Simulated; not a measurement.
## AlRuN (P6_3mc) at 2 levels of theory

One geometry, relaxed with PBE; plane waves with PAW potentials, scalar-relativistic. No spin polarisation. Gaps are the least over mesh and band path; pressure is positive in compression.

Space group P6_3mc (No. 186). a = 2.886 Å, b = 2.886 Å, c = 9.081 Å, α = 90.00°, β = 90.00°, γ = 120.00°
```
atom  site  symmetry       x       y       z
  Al    2b       3m. 0.3333  0.6667  0.2529
  Ru    2a       3m. 0.0000  0.0000  0.9739
   N    2b       3m. 0.6667  0.3333  0.1178
```

| level | cutoff (eV) | k mesh | gap (eV) | pressure (GPa) |
| --- | --- | --- | --- | --- |
| PBE | 420 | 12×12×4 | 0.19 | 0.0 |

Q: What comes out on the same cell with r2SCAN?

A:
```csv
level,cutoff (eV),k mesh,gap (eV),pressure (GPa)
r2SCAN,500,12×12×4,0.43,-4.8
```

It was reached by relaxing an invented guess, and it needn't be the stable form of this composition.

Time and hardware: 4 of the runs behind this (inputs of 6 atoms) needed 30 to 84 s of wall time each, on one thread of Intel Xeon 6975P-C (Granite Rapids). The hosts were shared, and the program was a development build.
